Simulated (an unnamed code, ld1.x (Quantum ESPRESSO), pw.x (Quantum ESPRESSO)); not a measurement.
**protactinium: does the PAW potential hold in the solid?**

* Element: protactinium
* Generator: ld1.x (Quantum ESPRESSO) 7.5
* Type: PAW
* Functional: PBE
* Relativity: scalar-relativistic
* Frozen core: [Xe] 4f14 5d10
* Valence charge: 13
* Reference configuration: 5f2 6s2 6p6 6d1 7s0 7p0 (charge +2)
* Partial waves: 6s (bound): rcut 1.90, rcutus 2.15 bohr; 7s (bound, empty): rcut 1.90, rcutus 2.15 bohr; 6p (bound): rcut 2.35, rcutus 2.60 bohr; 7p (bound, empty): rcut 2.35, rcutus 2.60 bohr; 6d (bound): rcut 2.15, rcutus 2.95 bohr; 6d channel at -0.35 Ry: rcut 2.15, rcutus 2.95 bohr; 5f (bound): rcut 1.90, rcutus 2.05 bohr; 5f channel at 2.7 Ry: rcut 1.90, rcutus 2.05 bohr
* Local potential: all-electron potential smoothed inside 1.60 bohr (lloc = -1)
* Core correction: Bessel-smoothed model core, default radius (core density twice the valence density)
* Augmentation charge: PSQ, inside the norm-conserving radii

Atomic tests: cutoffs needed: 30 Ry and 45 Ry (the cutoffs (Ry, on a coarse ladder) from which the occupation-weighted sum of valence levels, in a spherical-Bessel basis at the reference potential, stays within 10 and 1 mRy of its value at 400 Ry); ghost test: ghost state, extra bound levels that the all-electron valence spectrum of the same l lacks: s at -64.3 eV; a true bound ghost makes a file unfit for plane-wave use (spherical-Bessel basis up to 400 Ry, 20 bohr box); configuration tests: test run stopped at test 3 of 7 (negative rho).

Crystal test: fcc Pa in pw.x 7.5, no spin, 12³ k-points, Fermi–Dirac smearing 0.01 Ry, cutoffs 55/440 Ry. The lattice is a test structure that the element need not adopt, and mesh and smearing are coarse.

pw.x input:

```
&control
  calculation='scf', prefix='x', pseudo_dir='./', outdir='./tmp', tstress=.true., disk_io='none'
/
&system
  ibrav=0, nat=1, ntyp=1, ecutwfc=55, ecutrho=440, nbnd=14,
  occupations='smearing', smearing='fd', degauss=0.01
/
&electrons
  conv_thr=1e-09, mixing_beta=0.4, electron_maxstep=70
/
ATOMIC_SPECIES
Pa 1.0 Pa.UPF
CELL_PARAMETERS angstrom
  0.00000000 2.32718221 2.32718221
  2.32718221 0.00000000 2.32718221
  2.32718221 2.32718221 0.00000000
ATOMIC_POSITIONS crystal
Pa 0.0000 0.0000 0.0000
K_POINTS automatic
12 12 12 0 0 0
```

```bash
pw.x < Pa.scf.in > Pa.scf.out
```

**Question.** How does the run end?

**Answer.** Failed: no self-consistency to 1e-9 Ry within 70 iterations. Note: ghost state, extra bound levels that the all-electron valence spectrum of the same l lacks: s at -64.3 eV. A true bound ghost makes a file unfit for plane-wave use. Atomic configuration tests: test run stopped at test 3 of 7 (negative rho). The logarithmic derivative shows an extra or strongly shifted pseudo pole above the reference energy (p near 0.45 Ry). The log shows:

```
     negative rho (up, down):  4.066E-03 0.000E+00
     total energy              =    -996.21856961 Ry
     estimated scf accuracy    <       2.84211511 Ry
     iteration #  2     ecut=    55.00 Ry     beta= 0.40
     negative rho (up, down):  5.873E-02 0.000E+00
     total energy              =    -995.95454704 Ry
     estimated scf accuracy    <       0.59817972 Ry
     iteration #  3     ecut=    55.00 Ry     beta= 0.40
     c_bands:  2 eigenvalues not converged
     c_bands:  1 eigenvalues not converged
     c_bands:  1 eigenvalues not converged
     c_bands:  1 eigenvalues not converged
     negative rho (up, down):  9.131E-03 0.000E+00
     total energy              =    -999.11386160 Ry
     estimated scf accuracy    <       6.73943756 Ry
     iteration #  4     ecut=    55.00 Ry     beta= 0.40
     negative rho (up, down):  5.556E-02 0.000E+00
     total energy              =    -999.46651421 Ry
     estimated scf accuracy    <       5.51455891 Ry
     [... 62 iterations left out ...]
     iteration # 67     ecut=    55.00 Ry     beta= 0.40
     negative rho (up, down):  2.987E+00 0.000E+00
     total energy              =    -971.23569880 Ry
     estimated scf accuracy    <      91.80451328 Ry
     iteration # 68     ecut=    55.00 Ry     beta= 0.40
     negative rho (up, down):  9.417E-01 0.000E+00
     total energy              =    -997.43914712 Ry
     estimated scf accuracy    <      19.15092449 Ry
     iteration # 69     ecut=    55.00 Ry     beta= 0.40
     negative rho (up, down):  2.015E+00 0.000E+00
     total energy              =    -972.55397756 Ry
     estimated scf accuracy    <      39.94274756 Ry
     iteration # 70     ecut=    55.00 Ry     beta= 0.40
     negative rho (up, down):  1.242E+00 0.000E+00
     total energy              =    -988.11049030 Ry
     estimated scf accuracy    <      17.01411989 Ry
     convergence NOT achieved after  70 iterations: stopping
     Message from routine punch:
     Nothing written, as per user request (disk_io='none')
```
